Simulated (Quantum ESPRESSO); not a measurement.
## TiAs in Quantum ESPRESSO: the effect of Hubbard term

TiAs:

```
Ti As
1.0
     0.00000    2.88157    2.88157
     2.88157    0.00000    2.88157
     2.88157    2.88157    0.00000
Ti As
1 1
Direct
  0.00000 0.00000 0.00000
  0.75000 0.75000 0.75000
```

The cell was built by a generator and needn't be a form met in nature.

Alike in all runs:

* Program: Quantum ESPRESSO 7.5
* Task: single point
* Functional: PBE
* Potentials or basis: SSSP 1.3 efficiency PBE
* Cutoff: 748 eV
* Density cutoff: 5987 eV
* k mesh: 8 × 8 × 8
* Occupations: fermi-dirac, width 0.05 eV
* Spin: no spin polarisation
* Hubbard projectors: ortho-atomic
* Mixing beta: 0.3
* Most SCF iterations: 120
* SCF threshold: 4e-10 Ry

Question: One run gave: pressure 3.9 GPa. Which Hubbard term did it use?
A. Ti d U = 1 eV
B. Ti d U = 5 eV
C. Ti d U = 4 eV
D. Ti d U = 6 eV
E. none

Answer: B.

```csv
Hubbard term,pressure (GPa)
none,0.2
Ti d U = 1 eV,0.8
Ti d U = 2 eV,1.5
Ti d U = 3 eV,2.3
Ti d U = 4 eV,3.1
Ti d U = 5 eV,3.9
Ti d U = 6 eV,4.7
Ti d U = 8 eV,6.2
```

Caveats: U without spin polarisation on a metal has little footing (some runs); the U is typed as a test and isn't derived for this compound (some runs).

Not every run made on this cell is shown here.

Wall time of the runs with 2 atoms in the input: PBE single point, 23 s; PBE+U single point (7 runs), 33 to 45 s each. They ran on one thread of Arm Neoverse V1. Launch command of the longest: `OMP_NUM_THREADS=1 pw.x -in pw.in > pw.out`. This isn't a like-for-like benchmark. The hosts were shared with other jobs.
